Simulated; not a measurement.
What does the program print for the nuclei with this input?

The cell is an entry of the Crystallography Open Database (COD; perhaps a calculated or model structure), relaxed with PBE at fixed cell and then changed (xy engineering shear strain of -2 %).

```yaml
crystal:
  lattice:
    - [7.09, -0.0709, 0.0]
    - [-0.0722, 7.22, 0.0]
    - [0.0, 0.0, 7.3]
  atoms:
    - { symbol: Si, position: [0.500138603, 0.4996411422, 0.4604678735] }
    - { symbol: Si, position: [-0.000138603, 0.5003588578, 0.9604678735] }
    - { symbol: Si, position: [0.499861397, 0.9996411422, 0.0395321265] }
    - { symbol: Si, position: [1.000138603, 0.0003588578, 0.5395321265] }
    - { symbol: Si, position: [0.7082298445, 0.7503497947, 0.7495487346] }
    - { symbol: Si, position: [0.7917701555, 0.2496502053, 0.2495487346] }
    - { symbol: Si, position: [0.2917701555, 0.2503497947, 0.7504512654] }
    - { symbol: Si, position: [0.2082298445, 0.7496502053, 0.2504512654] }
    - { symbol: O, position: [0.5768187047, 0.6701014658, 0.5852922988] }
    - { symbol: O, position: [0.9231812953, 0.3298985342, 0.0852922988] }
    - { symbol: O, position: [0.4231812953, 0.1701014658, 0.9147077012] }
    - { symbol: O, position: [0.0768187047, 0.8298985342, 0.4147077012] }
    - { symbol: O, position: [0.1657166167, 0.080220495, 0.671516258] }
    - { symbol: O, position: [0.3342833833, 0.919779505, 0.171516258] }
    - { symbol: O, position: [0.8342833833, 0.580220495, 0.828483742] }
    - { symbol: O, position: [0.6657166167, 0.419779505, 0.328483742] }
    - { symbol: O, position: [0.0756305075, 0.6699933662, 0.0867855315] }
    - { symbol: O, position: [0.4243694925, 0.3300066338, 0.5867855315] }
    - { symbol: O, position: [0.9243694925, 0.1699933662, 0.4132144685] }
    - { symbol: O, position: [0.5756305075, 0.8300066338, 0.9132144685] }
    - { symbol: O, position: [0.6663009551, 0.0789011187, 0.1709698912] }
    - { symbol: O, position: [0.8336990449, 0.9210988813, 0.6709698912] }
    - { symbol: O, position: [0.3336990449, 0.5789011187, 0.3290301088] }
    - { symbol: O, position: [0.1663009551, 0.4210988813, 0.8290301088] }
kpoints:
  mp_grid: { grid: [3, 3, 3] }
scf:
  occupations: { method: fermi_dirac, width: 0.02 }
hamiltonian:
  xc: pbe
  pseudopotentials: { kind: paw, frozen_core: stored }
output:
  forces: true
  stress: true
  populations: true
  efg: { quadrupole_moments_barn: { O: -0.02558 } }
  write_density: true
  write_potential: true
  elf: true
  volumetric_format: npy
```

```sh
dft run input.yaml --threads 1 --pin off --max-ram 3072MiB --backend cpu --events-out ev --progress --plain --runs-dir out
```

Of the output, the block on the nuclei alone is shown; the set-up, the SCF iterations, energies, forces and stress are cut. One atom of each set with nearly equal values is shown.

```
--- PAW observables at the nuclei: V_zz in 10²¹ V/m², potentials from the cell's mean, atoms counted from 1 ---
  atom   1  Si V_zz =    +0.586112   η = 0.3656   by run symmetry: allowed
            electrostatic potential = -1352.669564 V   contact ρ = none
  atom   3  Si V_zz =    +0.589878   η = 0.2454   by run symmetry: allowed
            electrostatic potential = -1352.646512 V   contact ρ = none
  atom   5  Si V_zz =    +0.531350   η = 0.6097   by run symmetry: allowed
            electrostatic potential = -1352.652246 V   contact ρ = none
  atom   7  Si V_zz =    +0.524046   η = 0.6091   by run symmetry: allowed
            electrostatic potential = -1352.652745 V   contact ρ = none
  atom   9  O  V_zz =   +10.142721   η = 0.0981   by run symmetry: allowed   C_q = -6.2735 MHz
            electrostatic potential = -617.232712 V   contact ρ = none
  atom  11  O  V_zz =   +10.604557   η = 0.0880   by run symmetry: allowed   C_q = -6.5591 MHz
            electrostatic potential = -617.235248 V   contact ρ = none
  atom  13  O  V_zz =   +10.071176   η = 0.1399   by run symmetry: allowed   C_q = -6.2292 MHz
            electrostatic potential = -617.226339 V   contact ρ = none
  atom  15  O  V_zz =   +10.668254   η = 0.1019   by run symmetry: allowed   C_q = -6.5985 MHz
            electrostatic potential = -617.245670 V   contact ρ = none
  atom  21  O  V_zz =   +10.061212   η = 0.1432   by run symmetry: allowed   C_q = -6.2231 MHz
            electrostatic potential = -617.227990 V   contact ρ = none
  atom  23  O  V_zz =   +10.660369   η = 0.1045   by run symmetry: allowed   C_q = -6.5937 MHz
            electrostatic potential = -617.247592 V   contact ρ = none
```

Hardware: 1 thread of Intel Xeon Platinum 8259CL CPU @ 2.50GHz (Skylake/Cascade Lake) (x86_64; 16 cores open to the job, memory cap 3.0 GiB, no GPU), a shared host with a load of 0.4 a core. Wall time 41 s, CPU time 41 s, peak memory 0.7 GiB.

The atoms aren't relaxed in the changed cell (largest force 0.7 eV/Å).
